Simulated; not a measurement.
The elements of this relaxed trial crystal are hidden behind letters.

```
lattice vectors (Å)
   1.8483    1.0671    7.8925
  -1.8483    1.0671    7.8925
   0.0000   -2.1342    7.8925
fractional positions
X 0.4015 0.4015 0.4015
X 0.5985 0.5985 0.5985
Z 0.7884 0.7884 0.7884
Z 0.2116 0.2116 0.2116
Z 0.0000 0.0000 0.0000
```

Theory: DFT PBE, scalar-relativistic, plane waves, PAW. Cutoff 420 eV, Γ-centred 12×12×12 mesh (5-atom cell), Gaussian smearing of 0.10 eV, no spin polarisation.

| Item | Value |
| --- | --- |
| Space group | R-3m (No. 166) |
| Conventional cell | a = 3.697 Å, c = 23.678 Å |
| Volume per atom | 18.68 Å³ |
| Density | 4.99 g/cm³ |
| Energy over the elements | +0.14 eV/atom |
| Gap on the 12×12×12 mesh of the 5-atom cell | 0 eV (a metal) |

Energies are uncorrected and count from the elements' standard states at the same level.

Question: X is a p-block element of period 3 and Z is a p-block element of period 4. Which elements are they?

Answer: X = Si, Z = As, so the formula is Si2As3, here in the tetradymite type. Density times volume gives a mean mass of 4.99 × 18.68/1.6605 = 56.1 u per atom, and this set has 56.2 u. Among the elements that the hints allow, noble gases aside, only these give it. Si has 3 As at 2.48 Å and 3 As at 2.68 Å; As on a site of symmetry 3m has 3 Si at 2.48 Å; As on a site of symmetry -3m has 6 Si at 2.68 Å.

An odd number of electrons in the primitive cell allows no gap without spin; a larger cell or a magnetic state could open one. The cell is a metal run without spin; a magnetic state may lie lower. A structure relaxed within its symmetry needn't be a true minimum. Another cell of the same search, in P-3m1, lies 202 meV/atom lower, so this cell isn't the stable form at this level.

Time and hardware: 3 of the runs behind this (PBE cell relaxation; inputs of 5 to 10 atoms) took 39 s to 6.4 min of wall time each, on one thread of Intel Xeon at 2.5 GHz (Skylake/Cascade Lake). Launch command: `dft run input.yaml --threads 1 --pin off --max-ram 2560MiB --backend cpu --events-out ev --progress --plain --runs-dir out`. The hosts were shared, so the times are rough. The program was a development build.
